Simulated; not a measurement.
Na₆S₂ClO₈F: Quadrupolar parameters

The cell is an entry of the Crystallography Open Database (COD), its atoms then relaxed with PBE in this cell.

Space group Fm-3m (No. 225); a = 10.0710 Å.

```csv
site,Wyckoff,site symmetry,x,y,z
Na,24e,4m.m,0.2235,0.5000,0.5000
S,8c,-43m,0.2500,0.2500,0.2500
Cl,4b,m-3m,0.5000,0.5000,0.5000
O,32f,.3m,0.1643,0.1643,0.1643
F,4a,m-3m,0.0000,0.0000,0.0000
```

One atom of each set is listed; the run and its k-mesh use a cell of 18 atoms with edges of 7.12, 7.12, 7.12 Å.

The numbers come from a DFT calculation (r2SCAN, plane waves and PAW, scalar-relativistic, 500 eV cutoff, Γ-centred 4×4×4 k-points, Fermi–Dirac smearing 0.02 eV).

C_Q = eQV_zz/h, which is 24.18 MHz for Q = 1 b and V_zz = 10²¹ V/m²; η = (V_xx − V_yy)/V_zz.

23Na: I = 3/2, Q = 104.0 mb; ³³S: I = 3/2, Q = -69.40 mb; Cl-37: I = 3/2, Q = -63.93 mb; 17O: I = 5/2, Q = -25.58 mb. Nuclear quadrupole moments: year-2017 set (Pyykkö).

| site | atoms | first shell | V_xx, V_yy, V_zz (10²¹ V/m²) | η | C_Q (MHz) |
| --- | --- | --- | --- | --- | --- |
| Na | 6 | 1 F at 2.25 Å, 4 O at 2.41 Å, 1 Cl at 2.79 Å | 0.077, 0.077, -0.15 | 0.00 | -0.386 |
| S | 2 | 4 O at 1.50 Å | 0.00, 0.00, 0.00 | – | 0 |
| Cl | 1 | 6 Na at 2.79 Å | 0.00, 0.00, 0.00 | – | 0 |
| O | 8 | 1 S at 1.50 Å; also 3 Na at 2.41 Å | -6.99, -6.99, 13.98 | 0.00 | -8.64 |
| F | 1 | 6 Na at 2.25 Å | 0.00, 0.00, 0.00 | – | – |

An axis of threefold or higher order runs through Na and O, so V_zz lies along it and η is zero. S, Cl and F sit on a cubic site, where every gradient vanishes.

F has no stable isotope with a ground-state quadrupole moment in the table, so no C_Q is given.

The largest force is 0.6 eV/Å, so the atoms aren't at the calculated equilibrium and relaxing them would move these values.

Hardware: 1 thread of Arm Neoverse V2 (aarch64; 8 cores open to the job, memory cap 2.5 GiB, no GPU), a shared host with a load of 0.7 a core. Wall time 33 s, CPU time 34 s, peak memory 1.3 GiB.
